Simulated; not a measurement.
# Convergence notes, G0W0 on CsI (rocksalt)

CsI built on the rocksalt prototype, relaxed with r2SCAN; one-shot G0W0 without spin-orbit coupling. Values at 0 K without nuclear motion; spin polarisation is off, and the phase may be a hypothetical one.

```cif
data_structure
_symmetry_space_group_name_H-M 'Fm-3m'
_symmetry_Int_Tables_number 225
_cell_length_a 7.7864
_cell_length_b 7.7864
_cell_length_c 7.7864
_cell_angle_alpha 90.000
_cell_angle_beta 90.000
_cell_angle_gamma 90.000
_cell_volume 472.08
loop_
_atom_site_label
_atom_site_type_symbol
_atom_site_symmetry_multiplicity
_atom_site_Wyckoff_symbol
_atom_site_fract_x
_atom_site_fract_y
_atom_site_fract_z
_atom_site_occupancy
Cs1 Cs 4 a 0.00000 0.00000 0.00000 1
I1 I 4 b 0.50000 0.00000 0.00000 1
```

Gaps are read over the mesh points alone. G0W0 values are finite-basis, finite-mesh values.

| start | potentials | frequency model | mesh | empty bands | screening cutoff (eV) | Kohn-Sham gap (eV) | G0W0 gap (eV) | rough cost |
| --- | --- | --- | --- | --- | --- | --- | --- | --- |
| PBE | PAW | contour deformation | 4×4×4 | 443 | 140 | 3.92 | 6.03 | 3 core-minutes |
| PBE | PAW | contour deformation | 4×4×4 | 815 | 210 | 3.92 | 6.08 | 16 core-minutes |
| HSE06 | PAW | contour deformation | 4×4×4 | 443 | 140 | 4.89 | 6.48 | 15 core-minutes |
| LDA | PAW | contour deformation | 4×4×4 | 443 | 140 | 3.56 | 5.85 | 3 core-minutes |
| r2SCAN | PAW | contour deformation | 4×4×4 | 443 | 140 | 4.48 | 6.33 | 4 core-minutes |
| PBE | PAW | Godby-Needs pole | 4×4×4 | 443 | 140 | 3.92 | 6.01 | 5 core-minutes |
| PBE | PAW | contour deformation | 4×4×4 | 191 | 80 | 3.92 | 5.88 | 40 core-seconds |

G0W0 moves the gap on the mesh from 3.92 eV (PBE) to 6.08 eV (direct at Γ). Renormalisation factors Z lie between 0.79 and 0.85.

Raising bands and cutoff together moves the gap by +0.15 eV (80 to 140 eV), then +0.05 eV (140 to 210 eV); the last step is still large, so the basis limit isn't reached. Starting from HSE06 (4.89 eV against PBE's 3.92 eV) gives 6.48 eV, +0.45 eV from G0W0@PBE at the same screening cutoff. Starting from LDA (3.56 eV against PBE's 3.92 eV) gives 5.85 eV, -0.18 eV from G0W0@PBE at the same screening cutoff. Starting from r2SCAN (4.48 eV against PBE's 3.92 eV) gives 6.33 eV, +0.30 eV from G0W0@PBE at the same screening cutoff. The Godby-Needs plasmon pole differs from contour deformation by -0.02 eV. r2SCAN runs take a wave cutoff of 500 eV.

Hardware for the timed runs behind this: 2 threads of Intel Xeon Platinum 8488C (Sapphire Rapids). The hosts were shared with other jobs. The program was a development build.
